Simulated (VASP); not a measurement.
Te2Os:

```
Os Te
1.0
     0.00000    3.35547    3.35547
     3.35547    0.00000    3.35547
     3.35547    3.35547    0.00000
Os Te
1 2
Direct
  0.00000 0.00000 0.00000
  0.25000 0.25000 0.25000
  0.75000 0.75000 0.75000
```

The cell comes from a database or a generator and needn't be the stable form of this composition.

Base run:

- Program: VASP 6.6.1
- Functional: RPBE
- Potentials or basis: VASP PAW PBE potentials, release 64 (Os, Te)
- Cutoff: 520 eV
- k mesh: 7 × 7 × 7
- Occupations: fermi-dirac, width 0.05 eV
- Spin: no spin polarisation

Its results: pressure -6.1 GPa.

Q: The run is repeated on the same cell with these changes: functional from RPBE to PBEsol. What comes out?

A: Pressure -11.8 GPa.

PBEsol binds more tightly than RPBE, so the same cell stands under less pressure.

Caveats: the PAW data sets were made with another functional, which shifts forces and pressure a little.

Wall times with 3 atoms in the input: RPBE band structure, 2.7 min; PBEsol band structure, 3.1 min. They ran on one MPI rank of AMD EPYC 7R13 (Zen 3). Launch command: `mpirun -np 1 vasp_std > vasp.out`. This isn't a like-for-like benchmark. The hosts were shared with other jobs.
